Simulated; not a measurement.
Molecular dynamics on a 2×2×2 supercell (24 atoms) of Cu₂Se (antifluorite), relaxed with r2SCAN. Forces come from r2SCAN: a Langevin thermostat at fixed volume, 100 K, steps of 1 fs. Classical nuclei, no spin polarisation; a few dozen steps show the first response, not equilibrium. The structure comes from a prototype and may be hypothetical.

```yaml
crystal:
  lattice:
    - [0.0, 5.7749697254, 5.7749697254]
    - [5.7749697254, 0.0, 5.7749697254]
    - [5.7749697254, 5.7749697254, 0.0]
  atoms:
    - { symbol: Se, position: [0.0, 0.0, 0.0] }
    - { symbol: Cu, position: [0.125, 0.125, 0.125] }
    - { symbol: Cu, position: [0.375, 0.375, 0.375] }
    - { symbol: Se, position: [0.0, 0.0, 0.5] }
    - { symbol: Cu, position: [0.125, 0.125, 0.625] }
    - { symbol: Cu, position: [0.375, 0.375, 0.875] }
    - { symbol: Se, position: [0.0, 0.5, 0.0] }
    - { symbol: Cu, position: [0.125, 0.625, 0.125] }
    - { symbol: Cu, position: [0.375, 0.875, 0.375] }
    - { symbol: Se, position: [0.0, 0.5, 0.5] }
    - { symbol: Cu, position: [0.125, 0.625, 0.625] }
    - { symbol: Cu, position: [0.375, 0.875, 0.875] }
    - { symbol: Se, position: [0.5, 0.0, 0.0] }
    - { symbol: Cu, position: [0.625, 0.125, 0.125] }
    - { symbol: Cu, position: [0.875, 0.375, 0.375] }
    - { symbol: Se, position: [0.5, 0.0, 0.5] }
    - { symbol: Cu, position: [0.625, 0.125, 0.625] }
    - { symbol: Cu, position: [0.875, 0.375, 0.875] }
    - { symbol: Se, position: [0.5, 0.5, 0.0] }
    - { symbol: Cu, position: [0.625, 0.625, 0.125] }
    - { symbol: Cu, position: [0.875, 0.875, 0.375] }
    - { symbol: Se, position: [0.5, 0.5, 0.5] }
    - { symbol: Cu, position: [0.625, 0.625, 0.625] }
    - { symbol: Cu, position: [0.875, 0.875, 0.875] }
kpoints:
  mp_grid: { grid: [2, 2, 2] }
hamiltonian:
  xc: r2scan
scf:
  occupations: { method: fermi_dirac, width: 0.02 }
md:
  ensemble: nvt_langevin
  temperature: 100
  timestep: 1.0
  n_steps: 20
  initial_velocities: maxwell_boltzmann
  seed: 1474
```

Run as `dft run input.yaml --threads 4 --pin off --max-ram 3686MiB --backend cpu --events-out ev --progress --plain --runs-dir out`. It ended after 7.6 min on 4 threads of Intel(R) Xeon(R) Processor @ 2.50GHz (Skylake/Cascade Lake), with other jobs on the host, load about 0.9 per core; peak host memory 3.1 GiB.

```csv
step,t (fs),T (K),free energy F from step 0 (meV/atom),kinetic energy (meV/atom),largest force (eV/Å)
0,0,96,0.0,12.4,0.00
1,1,100,0.0,12.9,0.02
2,2,104,0.0,13.4,0.05
3,3,101,0.1,13.1,0.07
4,4,105,0.1,13.5,0.09
5,5,100,0.1,12.9,0.11
6,6,98,0.2,12.7,0.13
7,7,97,0.3,12.5,0.15
8,8,98,0.4,12.7,0.17
```

The temperature goes from 96 K to 98 K in 8 fs. By the last step the atoms have moved 0.02 Å in the root mean square, the drift of the whole cell taken out, 0.02 Å at most. The job's limit cut the run after 8 of 20 steps.

Positions (Å) and forces (eV/Å) at step 8:
```
Se   0.000   0.002  -0.008     0.014  -0.104   0.026
Cu   1.423   1.449   1.448     0.041  -0.056  -0.003
Cu   4.340   4.350   4.342     0.026  -0.053  -0.017
Se   2.865   2.888   0.002     0.164  -0.012  -0.051
Cu   4.327   4.342   1.438     0.017  -0.030  -0.008
Cu   7.218   7.219   4.333    -0.004   0.004   0.016
Se   2.896   0.011   2.895    -0.070  -0.002  -0.039
Cu   4.337   1.448   4.348     0.005   0.032  -0.011
Cu   7.217   4.323   7.218    -0.007   0.038   0.000
Se   5.779   2.881   2.873    -0.026   0.075   0.042
Cu   7.228   4.339   4.336    -0.038  -0.006  -0.032
Cu  10.107   7.212   7.226    -0.023  -0.019  -0.024
Se  -0.003   2.887   2.875    -0.010  -0.025   0.140
Cu   1.447   4.326   4.315    -0.019  -0.018   0.034
Cu   4.323   7.213   7.226     0.000   0.027  -0.032
Se   2.892   5.763   2.889    -0.042   0.048  -0.027
Cu   4.318   7.207   4.323     0.008   0.036   0.033
Cu   7.227  10.104   7.223    -0.008   0.034   0.025
Se   2.893   2.896   5.779    -0.032  -0.025  -0.055
Cu   4.327   4.313   7.231    -0.012   0.053  -0.013
Cu   7.211   7.220  10.119     0.010   0.007  -0.047
Se   5.775   5.780   5.778    -0.003   0.027  -0.008
Cu   7.219   7.214   7.220     0.032   0.000   0.003
Cu  10.113  10.105  10.089    -0.025  -0.030   0.047
```
